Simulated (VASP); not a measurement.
Crystal: AlP.

```xyz
2
Lattice="0.0000 2.8213 2.8213 2.8213 0.0000 2.8213 2.8213 2.8213 0.0000" Properties=species:S:1:pos:R:3 pbc="T T T"
Al    2.8213    2.8213    2.8213
P     0.0000    0.0000    0.0000
```

The cell was built by a generator and needn't be a form met in nature.

| Item | Value |
| --- | --- |
| Program | VASP 6.6.1 |
| Task | relaxation of cell and atoms |
| Functional | LDA |
| Potentials or basis | VASP PAW LDA potentials, release 64 (Al, P) |
| Cutoff | 600 eV |
| k mesh | 8 × 8 × 8 |
| Occupations | fermi-dirac, width 0.05 eV |
| Spin | no spin polarisation |

At the start: pressure -18.3 GPa; volume 22.46 Å³/atom.

Question: How do energy, volume and symmetry change on relaxing?

Answer: Over 14 steps the energy falls by 541.3 meV/atom and the volume is 15.66 Å³/atom (-30.3 %); space group Fm-3m (No. 225, to 0.05 Å).

The path:
```tsv
step	energy change (eV)	largest force (eV/Å)	pressure (GPa)	volume (Å³)
1	0.0000	0.0000	-18.34	44.91
2	-1.0672	0.0000	4.49	30.19
3	-1.0826	0.0000	0.12	31.30
4	-1.0822	0.0000	-0.73	31.54
5	-1.0822	0.0000	-0.71	31.53
6	-1.0823	0.0000	-0.61	31.50
7	-1.0823	0.0000	-0.60	31.50
8	-1.0823	0.0000	-0.60	31.50
9	-1.0824	0.0000	-0.59	31.50
10	-1.0824	0.0000	-0.58	31.49
11	-1.0824	0.0000	-0.53	31.48
12	-1.0825	0.0000	-0.45	31.45
13	-1.0826	0.0000	-0.28	31.41
14	-1.0827	0.0000	0.05	31.31
```

Final structure:
```cif
data_structure
_symmetry_space_group_name_H-M 'P 1'
_symmetry_Int_Tables_number 1
_cell_length_a 3.5380
_cell_length_b 3.5380
_cell_length_c 3.5380
_cell_angle_alpha 60.000
_cell_angle_beta 60.000
_cell_angle_gamma 60.000
_cell_volume 31.31
loop_
_atom_site_label
_atom_site_type_symbol
_atom_site_fract_x
_atom_site_fract_y
_atom_site_fract_z
_atom_site_occupancy
Al1 Al 0.50000 0.50000 0.50000 1
P1 P 0.00000 0.00000 0.00000 1
```

Caveat: the volume moved by over 15 % at a fixed basis, so the end points are rough.

The LDA cell relaxation behind this (2 atoms in its input) needed 23 s on one MPI rank of Intel Xeon Platinum 8488C (Sapphire Rapids). Command: `mpirun -np 1 vasp_std > vasp.out`. The host was shared with other jobs.
